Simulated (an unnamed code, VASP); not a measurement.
## Two plane-wave programs on ZrO2

Contents of POSCAR:

```
ZrO2
1.0
    3.1308994373      0.0000000000      0.0000000000
   -1.5654497186      2.7114384494      0.0000000000
    0.0000000000      0.0000000000     29.6912573608
Zr O
1 2
Direct
    0.3333333333      0.6666666667      0.3031195308
    0.6666666667      0.3333333333      0.3420492487
    0.6666666667      0.3333333333      0.2641898129
```

The input INCAR.step1:

```
SYSTEM = ZrO2
PREC     = Accurate       ! precision mode
ENCUT    = 520            ! plane-wave cutoff, eV
EDIFF    = 1E-5           ! SCF threshold, eV
ISMEAR   = 0              ! smearing method
SIGMA    = 0.01           ! smearing width, eV
LREAL    = .False.        ! projectors in reciprocal space
LASPH    = .True.         ! aspherical terms in the spheres
NELM     = 100            ! most SCF steps
ALGO     = Normal         ! electronic algorithm
ISIF     = 2              ! what is computed and relaxed
LWAVE    = .True.         ! write WAVECAR
LDIPOL   = .True.       
IDIPOL   = 3            
DIPOL    = 0.5 0.5 0.303
NBANDS   = 19             ! bands
GGA      = PE             ! functional
```

INCAR.step2

```
SYSTEM = ZrO2
PREC     = Accurate       ! precision mode
ENCUT    = 520            ! plane-wave cutoff, eV
EDIFF    = 1E-7           ! SCF threshold, eV
ISMEAR   = 0              ! smearing method
SIGMA    = 0.01           ! smearing width, eV
LREAL    = .False.        ! projectors in reciprocal space
LASPH    = .True.         ! aspherical terms in the spheres
NELM     = 100            ! most SCF steps
ALGO     = Normal         ! electronic algorithm
ISIF     = 2              ! what is computed and relaxed
LWAVE    = .False.        ! write WAVECAR
LCHARG   = .True.         ! write CHGCAR
LDIPOL   = .True.       
IDIPOL   = 3            
DIPOL    = 0.5 0.5 0.303
GGA      = PE             ! functional
LHFCALC  = .True.         ! exact exchange
HFSCREEN = 0.2079         ! screening, 1/A
PRECFOCK = Normal       
LELF     = .True.         ! ELF
LVHAR    = .True.       
LVACPOTAV= .True.       
NBANDS   = 19             ! bands
ISTART   = 1
```

The input KPOINTS:

```
regular mesh
0
Gamma
  6 6 1
  0 0 0
```

Input for the unnamed code:

```yaml
crystal:
  lattice:
    - [3.1308994373, 0.0, 0.0]
    - [-1.5654497186, 2.7114384494, 0.0]
    - [0.0, 0.0, 29.6912573608]
  atoms:
    - { symbol: Zr, position: [0.3333333333, 0.6666666667, 0.3031195308] }
    - { symbol: O, position: [0.6666666667, 0.3333333333, 0.3420492487] }
    - { symbol: O, position: [0.6666666667, 0.3333333333, 0.2641898129] }
  periodic: [true, true, false]
kpoints:
  mp_grid: { grid: [6, 6, 1] }
  band_path:
    path:
      - [0.0, 0.0, 0.0]
      - [0.5, 0.0, 0.0]
      - [0.3333333333, 0.3333333333, 0.0]
      - [0.15625, 0.161458, 0.0]
      - [0.265625, 0.265625, 0.0]
      - [0.2333333333, 0.2333333333, 0.0]
    npoints: 1
hamiltonian:
  xc: hse06
scf:
  occupations: { method: fixed }
  n_extra_bands: 4
output:
  forces: true
  stress: true
  eigenvalues: true
```

Alike in both runs: task single point; functional HSE06; k mesh 6 × 6 × 1; no spin polarisation.

|  | VASP | unnamed code |
| --- | --- | --- |
| version | VASP 6.6.1 | unnamed code |
| potentials or method | VASP PAW PBE potentials, release 64 (Zr_sv, O) | plane waves, PAW |
| plane-wave cutoff (eV) | 520 | 420 |
| occupations | gaussian, width 0.01 eV | fixed |
| valence electrons in the cell | 24 | 24 |

|  | VASP | unnamed code | unnamed code less VASP |
| --- | --- | --- | --- |
| gap on the k mesh at the Fermi level (eV) | 3.15 | 3.16 | +0.013 |
| rms of the force components (eV/Å) | 0.146 | 0.161 | +0.0153 |

Atom by atom the forces differ by 0.015 eV/Å (rms over components). The unnamed code warned: «stress_exchange_threshold_loose».

Caveats: the PAW data sets were made with another functional, which shifts forces and pressure a little (VASP).

Cost of the runs:

|  | unnamed code | VASP |
| --- | --- | --- |
| wall time | 72 s | not given |
| run on | 4 threads | 1 core |
| processor | Arm Neoverse V1 | Intel Xeon 6975P-C (Granite Rapids) |
| launch command | `dft run input.yaml --threads 4 --pin off --max-ram 5529MiB --backend cpu --events-out ev --progress --plain --runs-dir out` | `mpirun -np 1 vasp_std > vasp.out` |

Each time is that of a single run on a shared host, so it is rough. A time includes anything else that the run computed. The unnamed code was a development build. These times show the scale of the cost.
